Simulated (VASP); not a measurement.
# Ga3Sb (P1) in VASP: notebook

The runs below take Ga3Sb through relaxation of cell and atoms, single point, with PBE, r2SCAN.

Program: VASP 6.6.1. These are calculated values, not measurements. Logs are shortened: lines on timing, memory, paths and dates and some standing lists are left out, and cuts for length are marked.

## Step 1: The crystal as given

The typed cell holds 8 atoms: a = 5.154 Å, b = 6.228 Å, c = 6.254 Å, α = 119.63°, β = 90.19°, γ = 90.04°.

The cell was built by a generator and needn't be a form met in nature.

## Step 2: Relaxation of cell and atoms, PBE

File INCAR:

```
SYSTEM = Ga3Sb
ALGO = Normal
EDIFF = 1E-6
EDIFFG = -0.01
ENCUT = 520
GGA = PE
IBRION = 2
ISIF = 3
ISMEAR = 0
KPAR = 8
LASPH = .TRUE.
LCHARG = .FALSE.
LREAL = .FALSE.
LWAVE = .FALSE.
NELM = 120
NSW = 90
PREC = Accurate
SIGMA = 0.1
```

File KPOINTS:

```
k-points
0
G
  4 4 4
  0 0 0
```

File POSCAR:

```
Ga3Sb
1.0
    5.1542014400      0.0000000000      0.0000000000
   -0.0045280600      6.2279990000      0.0000000000
   -0.0211995500     -3.0921076500      5.4355707000
Ga Sb
6 2
Direct
    0.2339738400      0.6574380700      0.8388713700
    0.2298356400      0.1612729600      0.3561473100
    0.2339513500      0.1308087400      0.8377148700
    0.7357380100      0.3340971300      0.1781353400
    0.7365442600      0.8211421100      0.6694033400
    0.7332670900      0.8418078100      0.1625811100
    0.2378214000      0.6434088900      0.3216077800
    0.7297247500      0.3177225700      0.6750297600
```

Potentials or basis: VASP PAW PBE potentials, release 64 (Ga_d, Sb).

Command:

```sh
$ cat potpaw_PBE.64/Ga_d/POTCAR potpaw_PBE.64/Sb/POTCAR > POTCAR
$ mpirun -np 8 vasp_std > vasp.out
```

OUTCAR:

```text
SYSTEM = Ga3Sb
   EDIFF = 1E-6
   EDIFFG = -0.01
   ENCUT = 520
   GGA = PE
   IBRION = 2
   ISIF = 3
   ISMEAR = 0
   LASPH = .TRUE.
   LREAL = .FALSE.
   NELM = 120
   NSW = 90
   PREC = Accurate

 ion  position               nearest neighbor table
   1  0.234  0.657  0.839-   7 3.06   8 3.15   8 3.18   7 3.19
   2  0.230  0.161  0.356-   8 3.10   8 3.11   7 3.12   7 3.12
   3  0.234  0.131  0.838-   7 3.13   7 3.15   8 3.18   8 3.21
   4  0.736  0.334  0.178-   7 3.07   7 3.08   8 3.10   8 3.16
   5  0.737  0.821  0.669-   8 3.08   8 3.15   7 3.18   7 3.21
   6  0.733  0.842  0.163-   8 3.11   8 3.18   7 3.20   7 3.24
   7  0.238  0.643  0.322-   1 3.06   4 3.07   4 3.08   2 3.12   2 3.12   3 3.13   3 3.15   5 3.18
                             1 3.19   6 3.20   5 3.21   6 3.24
   8  0.730  0.318  0.675-   5 3.08   4 3.10   2 3.10   6 3.11   2 3.11   1 3.15   5 3.15   4 3.16
                             3 3.18   6 3.18   1 3.18   3 3.21

  LATTYP: Found a triclinic cell.
 ALAT       =     6.2753410508
 B/A-ratio  =     0.9924561224
 C/A-ratio  =     0.8213420431
 COS(alpha) =     0.0007270487
 COS(beta)  =     0.0040997947
 COS(gamma) =     0.4997193302

  Lattice vectors:

 A1 = (  -0.0257276100,   3.1358913500,   5.4355707000)
 A2 = (  -0.0045280600,   6.2279990000,   0.0000000000)
 A3 = (  -5.1542014400,   0.0000000000,   0.0000000000)

Analysis of symmetry for initial positions (statically):
=====================================================================
 Subroutine PRICEL returns:
 Original cell was already a primitive cell.

 Routine SETGRP: Setting up the symmetry group for a
 triclinic supercell.

 Subroutine GETGRP returns: Found  1 space group operations
 (whereof  1 operations were pure point group operations)
 out of a pool of  2 trial point group operations.

The static configuration has the point symmetry C_1 .

Analysis of symmetry for dynamics (positions and initial velocities):
=====================================================================
 Subroutine PRICEL returns:
 Original cell was already a primitive cell.

 Routine SETGRP: Setting up the symmetry group for a
 triclinic supercell.

 Subroutine GETGRP returns: Found  1 space group operations
 (whereof  1 operations were pure point group operations)
 out of a pool of  2 trial point group operations.

The dynamic configuration has the point symmetry C_1 .

 Subroutine INISYM returns: Found  1 space group operations
 (whereof  1 operations are pure point group operations),
 and found     1 'primitive' translations

----------------------------------------------------------------------------------------

                                     Primitive cell

  volume of cell :     174.4838

  direct lattice vectors                    reciprocal lattice vectors
     5.154201440  0.000000000  0.000000000     0.194016476  0.000141059  0.000836938
    -0.004528060  6.227999000  0.000000000     0.000000000  0.160565215  0.091339982
    -0.021199550 -3.092107650  5.435570700     0.000000000  0.000000000  0.183973322

  length of vectors
     5.154201440  6.228000646  6.253559624     0.194018332  0.184727314  0.183973322

  position of ions in fractional coordinates (direct lattice)
     0.233973840  0.657438070  0.838871370
     0.229835640  0.161272960  0.356147310
     0.233951350  0.130808740  0.837714870
     0.735738010  0.334097130  0.178135340
     0.736544260  0.821142110  0.669403340
     0.733267090  0.841807810  0.162581110
     0.237821400  0.643408890  0.321607780
     0.729724750  0.317722570  0.675029760

  ion indices of the primitive-cell ions
   primitive index   ion index
                 1           1
                 2           2
                 3           3
                 4           4
                 5           5
                 6           6
                 7           7
                 8           8

----------------------------------------------------------------------------------------

 KPOINTS: k-points

Automatic generation of k-mesh.
[... 47 lines left out ...]
   IALGO  =     38    algorithm
   IMIX   =      4    mixing-type and parameters
     AMIX     =   0.40;   BMIX     =  1.00
     AMIX_MAG =   1.60;   BMIX_MAG =  1.00
  volume/ion in A,a.u.               =      21.81       147.18
  Fermi-wavevector in a.u.,A,eV,Ry     =   1.303119  2.462538 23.104309  1.698119
  Thomas-Fermi vector in A             =   2.434142
   LORBIT       =      0    0 simple, 1 ext, 2 COOP (PROOUT), +10 PAW based schemes
   GGA     = PE    functional components
   LHFCALC =     F    Hartree Fock is set to
   AEXX    =    0.0000 exact exchange contribution
   IVDW    =     0    specifies the selected vdW correction
   LEPSILON=     F    determine dielectric tensor
   LRPA    =     F    only Hartree local field effects (RPA)
 conjugate gradient relaxation of ions
 non-spin polarized calculation
 Gauss-broadening in eV      SIGMA  =   0.10
  energy-cutoff  :      520.00
  volume of cell :      174.48
 maximum number of plane-waves:      4740
 NGX is ok and might be reduce to    40
   NGX = 19   NGY = 23   NGZ = 23

--------------------------------------- Ionic step        1  -------------------------------------------

 number of electron      88.0000003 magnetization

 Free energy of the ion-electron system (eV)
  ---------------------------------------------------
  ext. energy  EPLUGINS =         0.00000000
  ---------------------------------------------------
  free energy    TOTEN  =       -25.42175627 eV

  energy without entropy =      -25.41083764  energy(sigma->0) =      -25.41629695

------------------------ aborting loop because EDIFF is reached ----------------------------------------

  FORCE on cell =-STRESS in cart. coord.  units (eV):
  Direction    XX          YY          ZZ          XY          YZ          ZX
  --------------------------------------------------------------------------------------
  -------------------------------------------------------------------------------------
  Total       -0.0101392     -0.1753336      0.0827850      0.0031308      0.0267366     -0.0246022
  in kB       -0.0931016     -1.6099809      0.7601636      0.0287480      0.2455056     -0.2259073
  external PRESSURE =      -0.3143063 kB  Pullay stress =       0.0000000 kB
[... 107 lines left out ...]
  FREE ENERGIE OF THE ION-ELECTRON SYSTEM (eV)
  ---------------------------------------------------
  free  energy   TOTEN  =       -25.4225202144 eV

  energy  without entropy=      -25.4125699747  energy(sigma->0) =      -25.41754509

[... ionic steps 4 to 67 ...]

--------------------------------------- Ionic step       68  -------------------------------------------

 number of electron      88.0000008 magnetization

------------------------ aborting loop because EDIFF is reached ----------------------------------------
[... 79 lines left out ...]
--------------------------------------- Ionic step       70  -------------------------------------------

 number of electron      88.0000008 magnetization

 Free energy of the ion-electron system (eV)
  ---------------------------------------------------
  ext. energy  EPLUGINS =         0.00000000
  ---------------------------------------------------
  free energy    TOTEN  =       -25.43198511 eV

  energy without entropy =      -25.42355784  energy(sigma->0) =      -25.42777147

 E-fermi :   6.1013     XC(G=0): -10.5442

 val. band max:        6.0772499932   @ k =   0.0000   0.5000   0.2500
 cond. band min:       6.1176274845   @ k =   0.0000   0.5000   0.5000
 fundamental gap:      0.0403774913
 Fermi energy:         6.1012990419

 k-point     1 :       0.0000    0.0000    0.0000
  band No.  band energies     occupation
      1      -8.8905      2.00000
      2      -8.8733      2.00000
      3      -8.8626      2.00000
      4      -8.8610      2.00000
      5      -8.8508      2.00000
      6      -8.8429      2.00000
[... 1309 lines left out ...]
     51       9.8605      0.00000
     52      10.1189      0.00000

 [... further k-points ...]
[... 5 lines left out ...]
  --------------------------------------------------------------------------------------
  -------------------------------------------------------------------------------------
  Total        0.0375083      0.0206881      0.0598727      0.0352426     -0.0086957      0.0134618
  in kB        0.3442632      0.1898814      0.5495298      0.3234672     -0.0798123      0.1235568
  external PRESSURE =       0.3612248 kB  Pullay stress =       0.0000000 kB
[... 23 lines left out ...]
  FREE ENERGIE OF THE ION-ELECTRON SYSTEM (eV)
  ---------------------------------------------------
  free  energy   TOTEN  =       -25.4319851136 eV

  energy  without entropy=      -25.4235578361  energy(sigma->0) =      -25.42777147

 reached required accuracy - stopping structural energy minimisation
```

It took 23 min on 8 MPI ranks of Intel Xeon 6975P-C (Granite Rapids), shared host; peak memory 0.51 GiB.

What came out:

```yaml
Free_energy: -25.4320 eV
Relaxed_volume: 21.82 Å³/atom
Relaxed_cell: a = 5.155 Å, b = 6.196 Å, c = 6.263 Å, α = 119.23°, β = 89.99°, γ = 90.05°
Space_group_after_relaxing_to_0.05_Å: P2_1/m (No. 11)
Energy_gained_by_relaxing: 1.3 meV/atom
Ionic_steps: 70
Pressure_after_relaxing: 0.0 GPa
Largest_force_after_relaxing: 0.009 eV/Å
Band_gap_on_the_k_mesh: none (metal or under the smearing width)
```

Forces in eV/Å, atoms in the order of the input:
```
Ga   0.004  0.001  0.006
Ga  -0.003 -0.002  0.008
Ga   0.000  0.000  0.004
Ga   0.001  0.000 -0.008
Ga   0.000  0.002  0.000
Ga  -0.001 -0.003 -0.004
Sb   0.005 -0.005 -0.003
Sb  -0.005  0.007 -0.003
```

The path:
| step | energy change (eV) | largest force (eV/Å) | pressure (GPa) | volume (Å³) |
| --- | --- | --- | --- | --- |
| 1 | 0.0000 | 0.0312 | -0.03 | 174.48 |
| 3 | -0.0008 | 0.0333 | 0.06 | 174.14 |
| 5 | -0.0019 | 0.0305 | -0.10 | 174.54 |
| 7 | -0.0027 | 0.0338 | -0.07 | 175.08 |
| 9 | -0.0037 | 0.0308 | -0.06 | 174.70 |
| 11 | -0.0040 | 0.0348 | -0.04 | 174.37 |
| 13 | -0.0041 | 0.0357 | -0.06 | 174.32 |
| 15 | -0.0041 | 0.0361 | -0.09 | 174.31 |
| 17 | -0.0043 | 0.0309 | 0.14 | 174.01 |
| 19 | -0.0047 | 0.0235 | 0.02 | 174.14 |
| 21 | -0.0047 | 0.0222 | 0.01 | 174.20 |
| 23 | -0.0051 | 0.0185 | 0.01 | 174.33 |
| 25 | -0.0052 | 0.0179 | -0.05 | 174.40 |
| 27 | -0.0054 | 0.0175 | 0.07 | 174.14 |
| 29 | -0.0057 | 0.0171 | 0.00 | 174.33 |
| 31 | -0.0058 | 0.0223 | -0.05 | 174.47 |
| 33 | -0.0059 | 0.0186 | 0.03 | 174.48 |
| 35 | -0.0062 | 0.0175 | -0.16 | 174.51 |
| 37 | -0.0062 | 0.0204 | -0.11 | 174.53 |
| 39 | -0.0063 | 0.0190 | -0.18 | 174.61 |
| 41 | -0.0066 | 0.0204 | -0.04 | 174.60 |
| 43 | -0.0070 | 0.0245 | -0.06 | 174.55 |
| 45 | -0.0070 | 0.0237 | -0.04 | 174.56 |
| 47 | -0.0074 | 0.0229 | 0.01 | 174.41 |
| 49 | -0.0080 | 0.0208 | 0.00 | 174.36 |
| 51 | -0.0084 | 0.0199 | 0.00 | 174.62 |
| 53 | -0.0090 | 0.0163 | 0.02 | 174.45 |
| 55 | -0.0090 | 0.0168 | 0.06 | 174.46 |
| 57 | -0.0095 | 0.0197 | 0.00 | 174.63 |
| 59 | -0.0096 | 0.0201 | 0.05 | 174.65 |
| 61 | -0.0098 | 0.0216 | 0.03 | 174.45 |
| 63 | -0.0099 | 0.0193 | 0.01 | 174.50 |
| 65 | -0.0100 | 0.0164 | -0.02 | 174.58 |
| 67 | -0.0101 | 0.0150 | -0.02 | 174.63 |
| 69 | -0.0102 | 0.0107 | 0.03 | 174.59 |
| 70 | -0.0102 | 0.0089 | 0.04 | 174.56 |

Final structure:
```xyz
8
Lattice="5.1549 -0.0004 0.0103 -0.0050 6.1960 0.0105 -0.0102 -3.0670 5.4602" Properties=species:S:1:pos:R:3 pbc="T T T"
Ga    1.1923    1.5327    4.5667
Ga    1.2045   -0.0620    2.0427
Ga    1.1960   -1.8061    4.6648
Ga    3.7781    1.4183    0.9721
Ga    3.7706    3.0192    3.4772
Ga    3.7783    4.7658    0.8682
Sb    1.1964    3.0741    1.7560
Sb    3.7770   -0.1207    3.7894
```

Levels at points of the mesh, in eV from the Fermi level:
| k point | band 42 | band 43 | band 44 | band 45 | band 46 | band 47 |
| --- | --- | --- | --- | --- | --- | --- |
| (0.00, 0.00, 0.00) | -1.04 | -0.90 | -0.90 | -0.80 | -0.14 | 0.67 |
| (0.50, 0.00, 0.00) | -3.84 | -3.29 | -3.28 | 1.92 | 1.92 | 4.48 |
| (0.00, 0.50, 0.00) | -1.35 | -1.11 | -0.86 | -0.85 | 0.07 | 0.43 |
| (0.50, 0.50, 0.00) | -1.09 | -0.15 | -0.14 | 0.93 | 0.96 | 1.83 |
| (0.00, 0.00, 0.50) | -1.55 | -1.09 | -0.88 | -0.79 | 0.13 | 0.15 |
| (0.50, 0.00, 0.50) | -1.09 | -0.35 | -0.34 | 0.83 | 0.84 | 1.68 |
| (0.00, 0.50, 0.50) | -1.27 | -1.12 | -0.96 | -0.88 | 0.02 | 0.92 |
| (0.50, 0.50, 0.50) | -1.03 | -0.05 | -0.05 | 0.81 | 0.81 | 1.83 |

The run has no spin-orbit coupling, so splittings on Sb are missing.

(Part 1 of 2 ends here.)
